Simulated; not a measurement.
# Structure relaxation of SrY3

These are results of an electronic-structure code, DFT r2SCAN, scalar-relativistic, plane waves, PAW, not measurements. Cutoff 500 eV, Γ-centred k mesh, Gaussian smearing, no spin polarisation in the final step.

SrY3 was placed on the A15 structure type (Pm-3n, No. 223), with Sr in place of Si, Y in place of Cr, at a guessed volume.

```
Sr Y
1.0
     6.15924    0.00000    0.00000
     0.00000    6.15924    0.00000
     0.00000    0.00000    6.15924
Sr Y
2 6
Direct
  0.00000 0.00000 0.00000
  0.50000 0.50000 0.50000
  0.00000 0.50000 0.25000
  0.00000 0.50000 0.75000
  0.25000 0.00000 0.50000
  0.75000 0.00000 0.50000
  0.50000 0.75000 0.00000
  0.50000 0.25000 0.00000
```

Cell and atoms relax at zero pressure; the relaxation can't lower the symmetry of the start. After a coarse first stage the cell is made exact in the group found at 0.06 Å.

(1) Describe the relaxed structure.

(2) What are its volume, density and gap?

Results:

(1) It keeps Pm-3n (No. 223). The result has the A15 structure. Conventional cell: a = 6.727 Å. Sr is coordinated by 12 Y at 3.76 Å; Y has 2 Y at 3.36 Å, 4 Sr at 3.76 Å and 8 Y at 4.12 Å.

```cif
data_structure
_symmetry_space_group_name_H-M 'Pm-3n'
_symmetry_Int_Tables_number 223
_cell_length_a 6.7267
_cell_length_b 6.7267
_cell_length_c 6.7267
_cell_angle_alpha 90.000
_cell_angle_beta 90.000
_cell_angle_gamma 90.000
_cell_volume 304.37
loop_
_atom_site_label
_atom_site_type_symbol
_atom_site_symmetry_multiplicity
_atom_site_Wyckoff_symbol
_atom_site_fract_x
_atom_site_fract_y
_atom_site_fract_z
_atom_site_occupancy
Sr1 Sr 2 a 0.00000 0.00000 0.00000 1
Y1 Y 6 c 0.00000 0.50000 0.25000 1
```

(2) The volume per atom is 38.05 Å³, the density is 3.87 g/cm³ and the gap on the 6×6×6 mesh is 0 eV (a metal).

The final run used a 6×6×6 mesh on its 8-atom cell and 0.10 eV smearing. Symmetry constrained the relaxation, so the result can be a saddle point.

Cost: 3 runs of about 4.5 core-minutes in all, on Arm Neoverse V1 (shared hosts).